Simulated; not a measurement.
Input

```yaml
crystal:
  lattice:
    - [0.0, 2.4698952154, 2.4698952154]
    - [2.4698952154, 0.0, 2.4698952154]
    - [2.4698952154, 2.4698952154, 0.0]
  atoms:
    - { symbol: Ni, position: [0.125, 0.125, 0.125], spin: 0.797, spin_axis: [0, 0, 1] }
    - { symbol: Ni, position: [0.875, 0.875, 0.875], spin: 0.797, spin_axis: [0, 0, 1] }
hamiltonian:
  xc: lda
  pseudopotentials:
    kind: paw_fr
    paw:
      Ni: "pseudopotentials/Ni.paw"
basis:
  ecutwfc: 420
  fft_grid_basis: typed
kpoints:
  mp_grid: { grid: [11, 11, 11], shift: [0, 0, 0] }
magnetization:
  noncollinear: true
  spin_orbit: true
scf:
  occupations: { method: fermi_dirac, width: 0.05 }
```

Output

```
Warning: the record states the generating functional pbe (its physics header spells it `PBE`), which answers neither for hamiltonian.xc's functional nor for the lda family's — results may be inconsistent (PPs are generated against a specific XC)
Engine: dft, aarch64-unknown-linux-gnu
Pseudopotentials: kind: paw_fr
Pseudopotential: Ni, paw_fr, valence charge 18, recommended cutoff 420 eV (normal) 
Functional definition: SPW92
  exchange = slater_x
  correlation = pw_c
Crystal: 2 atoms, lattice volume = 30.135 Å³
Basis set: ecut = 420 eV, 609 PW (Γ)
Bands: 44, of which v1, the nominal top of the filled ones, is band 36 counted from 1 (35 counted from 0)
Symmetry: 8 space group operations + 8 with time reversal
Magnetic group: BNS 141.557 (UNI 1217), of the structure as read, at distance tolerance 3.1e-5 Å
k-points: 126 of 1331 (time reversal used)
Projection manifold: j_resolved (fully-relativistic pseudo-atomic orbitals)
Non-local potential: Ni, projectors of the file, l = 0: 3, l = 1: 4, l = 2: 6, l = 3: 2
PAW form: soft (Blöchl's): semilocal exchange-correlation on the pseudo side does not see the compensation charge
PAW frozen core: Ni, regenerated for the run's functional, and the local potential with it (the file was generated under x = pbe(κ = 0.804, μ = 0.2195149727645171), c = pbe(β = 0.06672455060314922))
PAW one-centre angular grid: Ni, 590 points (default); XC on 64 Gauss nodes
Initial density: superposition of atomic densities (chi_scale 0.1, normalization cell)
Starting moments: Σ|m| = 1.594 μB on 2 of 2 sites
Initial wavefunctions: pseudopotential atomic-orbital guess
Functional: x = slater, c = lda
SCF iter   1: F=—  HF=-11544.999242 eV  |F-HF|=—  |Δ(HF+E_count)|=         —  Δρ=9.76e-2  dr2=2.40e0  dr2_m=1.00e-2  ethr=3.10e-3  |M|=1.32e0 ∫|m|=1.37e0 μB  |m|>n=0.0e0 m-floor=0.0e0 τ_xc=0.0e0  β_m=0.30  ⟨swp⟩=8.3  Hψ=27936  notcnv=0  defer=23
spin=Noncollinear: Kerker preconditioning applied to the charge; magnetization (m_x, m_y, m_z) channels mix plain (no charge-response kernel on spin).
SCF iter   2: F=—  HF=-11544.760751 eV  |F-HF|=—  |Δ(HF+E_count)|=   2.38e-1  Δρ=3.09e-2  dr2=3.80e-1  dr2_m=2.32e-2  ethr=3.10e-3  |M|=1.44e0 ∫|m|=1.49e0 μB  |m|>n=0.0e0 m-floor=0.0e0 τ_xc=2.9e-21  β_m=1.00  ⟨swp⟩=2.3  Hψ=9547  notcnv=0  defer=235
SCF iter   3: F=—  HF=-11544.679771 eV  |F-HF|=—  |Δ(HF+E_count)|=   8.10e-2  Δρ=2.48e-2  dr2=2.70e-1  dr2_m=1.54e-3  ethr=1.06e-3  |M|=1.43e0 ∫|m|=1.52e0 μB  |m|>n=0.0e0 m-floor=0.0e0 τ_xc=4.2e-21  β_m=1.00  ⟨swp⟩=2.1  Hψ=5894  notcnv=0  defer=235
SCF iter   4: F=—  HF=-11544.562415 eV  |F-HF|=—  |Δ(HF+E_count)|=   1.17e-1  Δρ=1.62e-2  dr2=3.82e-2  dr2_m=1.12e-2  ethr=7.50e-4  |M|=1.52e0 ∫|m|=1.61e0 μB  |m|>n=0.0e0 m-floor=0.0e0 τ_xc=5.3e-21  β_m=1.00  ⟨swp⟩=3.0  Hψ=8965  notcnv=0  defer=235
SCF iter   5: F=—  HF=-11544.574473 eV  |F-HF|=—  |Δ(HF+E_count)|=   1.21e-2  Δρ=1.33e-2  dr2=2.75e-2  dr2_m=7.58e-4  ethr=1.06e-4  |M|=1.55e0 ∫|m|=1.64e0 μB  |m|>n=0.0e0 m-floor=0.0e0 τ_xc=6.9e-21  β_m=1.00  ⟨swp⟩=2.0  Hψ=6727  notcnv=0  defer=241
SCF iter   6: F=—  HF=-11544.583779 eV  |F-HF|=—  |Δ(HF+E_count)|=   9.31e-3  Δρ=2.37e-3  dr2=4.63e-4  dr2_m=1.51e-4  ethr=7.64e-5  |M|=1.55e0 ∫|m|=1.65e0 μB  |m|>n=0.0e0 m-floor=0.0e0 τ_xc=7.5e-21  β_m=0.30  ⟨swp⟩=2.0  Hψ=8599  notcnv=0  defer=241
Mixer restart at iter 6: flushing history
spin-set hold released at iteration 6 (site moments contracting): the magnetisation degrees of freedom join the quasi-Newton model from the next iteration; the mixer history was flushed
SCF iter   7: F=—  HF=-11544.588742 eV  |F-HF|=—  |Δ(HF+E_count)|=   4.96e-3  Δρ=2.26e-3  dr2=2.61e-4  dr2_m=3.54e-4  ethr=1.28e-6  |M|=1.56e0 ∫|m|=1.66e0 μB  |m|>n=0.0e0 m-floor=0.0e0 τ_xc=7.9e-21  β_m=0.65  ⟨swp⟩=2.0  Hψ=10304  notcnv=0  defer=239
SCF iter   8: F=—  HF=-11544.595130 eV  |F-HF|=—  |Δ(HF+E_count)|=   6.39e-3  Δρ=3.52e-3  dr2=2.26e-3  dr2_m=1.41e-4  ethr=7.26e-7  |M|=1.57e0 ∫|m|=1.68e0 μB  |m|>n=0.0e0 m-floor=0.0e0 τ_xc=9.0e-21  β_m=0.67  ⟨swp⟩=2.6  Hψ=10733  notcnv=0  defer=239
SCF iter   9: F=—  HF=-11544.594846 eV  |F-HF|=—  |Δ(HF+E_count)|=   2.84e-4  Δρ=1.67e-3  dr2=3.15e-4  dr2_m=1.92e-4  ethr=7.26e-7  |M|=1.58e0 ∫|m|=1.69e0 μB  |m|>n=0.0e0 m-floor=0.0e0 τ_xc=9.3e-21  β_m=0.66  ⟨swp⟩=2.1  Hψ=10712  notcnv=0  defer=228
SCF iter  10: F=—  HF=-11544.594852 eV  |F-HF|=—  |Δ(HF+E_count)|=   6.11e-6  Δρ=1.42e-3  dr2=2.94e-4  dr2_m=6.62e-5  ethr=7.26e-7  |M|=1.58e0 ∫|m|=1.69e0 μB  |m|>n=0.0e0 m-floor=0.0e0 τ_xc=9.3e-21  β_m=0.83  ⟨swp⟩=2.9  Hψ=7929  notcnv=0  defer=228
SCF iter  11: F=—  HF=-11544.594813 eV  |F-HF|=—  |Δ(HF+E_count)|=   3.90e-5  Δρ=3.62e-4  dr2=1.98e-5  dr2_m=1.55e-6  ethr=7.26e-7  |M|=1.58e0 ∫|m|=1.69e0 μB  |m|>n=0.0e0 m-floor=0.0e0 τ_xc=9.1e-21  β_m=0.72  ⟨swp⟩=2.0  Hψ=7590  notcnv=0  defer=228
SCF iter  12: F=—  HF=-11544.594800 eV  |F-HF|=—  |Δ(HF+E_count)|=   1.36e-5  Δρ=1.77e-5  dr2=5.17e-8  dr2_m=1.77e-8  ethr=2.78e-10  |M|=1.58e0 ∫|m|=1.69e0 μB  |m|>n=0.0e0 m-floor=0.0e0 τ_xc=9.0e-21  β_m=0.86  ⟨swp⟩=2.8  Hψ=20085  notcnv=0
SCF iter  13: F=-11544.594800 eV  HF=-11544.594800 eV  |F-HF|=8.19e-11  |Δ(HF+E_count)|=   1.86e-8  Δρ=3.87e-6  dr2=5.44e-9  dr2_m=1.20e-11  ethr=1.44e-10  |M|=1.58e0 ∫|m|=1.69e0 μB  |m|>n=0.0e0 m-floor=0.0e0 τ_xc=9.1e-21  ⟨swp⟩=3.0  Hψ=13452  notcnv=0
SCF 1 converged in 13 iterations: F = -11544.594800 eV  dr2 = 5.44e-9
SCF converged after 13 iterations
Magnetization: |M| = 1.5782 μB,  M = (+0.0000, +0.0000, +1.5782) μB
Absolute magnetization: 1.6913 μB (∫|m|, with the PAW one-centre terms)
  site 0: m = (+0.0000, -0.0000, +0.8051) μB, |m| = 0.8051 μB  (R = 0.88 Å)
  site 1: m = (+0.0000, +0.0000, +0.8051) μB, |m| = 0.8051 μB  (R = 0.88 Å)
Free energy (F): -11544.594800 eV
Harris-Foulkes:  -11544.594800 eV  (|F-HF|=8.19e-11)
Internal energy: -11544.568038 eV  (E = F + TS)
E sigma→0 (E₀):  -11544.581419 eV
Entropy (-TS):   -0.026762 eV (-13.381 meV/atom)
Fermi energy:    11.531639 eV
--- Per-component energies (eV) ---
  E_band       = -804.245080
  E_kinetic    = 566.396285
  E_local      = -8639.036021  (includes V_loc(G=0)·N_el)
  E_nonlocal   = 1281.823788
  E_hartree    = 3629.692036
  E_xc         = -166.606229
  E_vxc        = -215.636958  (∫ρ·V_xc dr)
  E_paw        = -3130.041038  (= ΣΔE_a)
  E_vpaw       = -1057.172375  (= ΣTr[D̂ρ^β])
  E_aug_tail   = 0.000870  (compensation charges beyond the density's cutoff)
  E_ewald      = -5087.670530
  E_core_change = 0.872800  (= ΣΔE_core)
  E_smearing   = -0.026762  (= −TS)
  E_closure    = -0.000000  (closes the sum)
  Σ components = -11544.594800   (vs F -11544.594800, Δ=0.00e0)
```

Run time: the run behind this (2 atoms in its input) took 28 s of wall time on 2 threads of Arm Neoverse V1. The host was shared, so the time is rough. The program was a development build.
